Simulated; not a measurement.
What a trial cell of SiI3 relaxes into

Level of theory: DFT PBE, scalar-relativistic, plane waves, PAW. Cutoff 420 eV, Γ-centred k mesh, Gaussian smearing, no spin polarisation in the final step.

SiI3 was placed on the Ni3Sn (D0_19) structure type (P6_3/mmc, No. 194), with Si in place of Sn, I in place of Ni, at a guessed volume.

```yaml
crystal:
  lattice:
    - [7.80024, 0.00000, 0.00000]
    - [-3.90012, 6.75521, 0.00000]
    - [0.00000, 0.00000, 6.26090]
  atoms:
    - { symbol: Si, position: [0.33333, 0.66667, 0.25000] }
    - { symbol: Si, position: [0.66667, 0.33333, 0.75000] }
    - { symbol: I, position: [0.83300, 0.66600, 0.25000] }
    - { symbol: I, position: [0.16700, 0.83300, 0.75000] }
    - { symbol: I, position: [0.33400, 0.16700, 0.25000] }
    - { symbol: I, position: [0.16700, 0.33400, 0.75000] }
    - { symbol: I, position: [0.83300, 0.16700, 0.25000] }
    - { symbol: I, position: [0.66600, 0.83300, 0.75000] }
```

Cell and atoms relax at zero pressure; the relaxation can't lower the symmetry of the start. After a coarse first stage the cell is made exact in the group found at 0.06 Å.

Formation energies are uncorrected and refer to the elements' standard structures at the same level.

(1) What does it relax into?

(2) What are its volume, energy, density and gap?

Answers

(1) It keeps P6_3/mmc (No. 194), but not the shape of the type it started on. Conventional cell: a = 11.603 Å, c = 3.630 Å. Si is coordinated by 6 I at 2.84 Å and 2 Si at 3.63 Å; around I lie 2 Si at 2.84 Å.

```xyz
8
Lattice="11.6030 0.0000 0.0000 -5.8015 10.0485 0.0000 0.0000 0.0000 3.6301" Properties=species:S:1:pos:R:3 pbc="T T T"
Si    0.0000    6.6990    0.9075
Si    5.8015    3.3495    2.7226
I     5.8015    5.5300    0.9075
I    -1.8884    7.7892    2.7226
I     3.9131    2.2592    0.9075
I     0.0000    4.5185    2.7226
I     7.6899    2.2592    0.9075
I     1.8884    7.7892    2.7226
```

(2) The volume per atom is 52.9 Å³. The density is 3.2 g/cm³ and the energy over the elements is 0.00 eV/atom. The gap on the 6×6×10 mesh is 0 eV (a metal).

The final run used a 6×6×10 mesh on its 8-atom cell and 0.10 eV smearing. For metals, differences of a few meV/atom aren't resolved. Weakly bound directions are ill-defined at this level, which has no dispersion term. Spin–orbit coupling is left out. A structure relaxed within its symmetry needn't be a true minimum.

Cost: 4 runs of about 34 core-minutes in all, on Arm Neoverse N1 (shared hosts).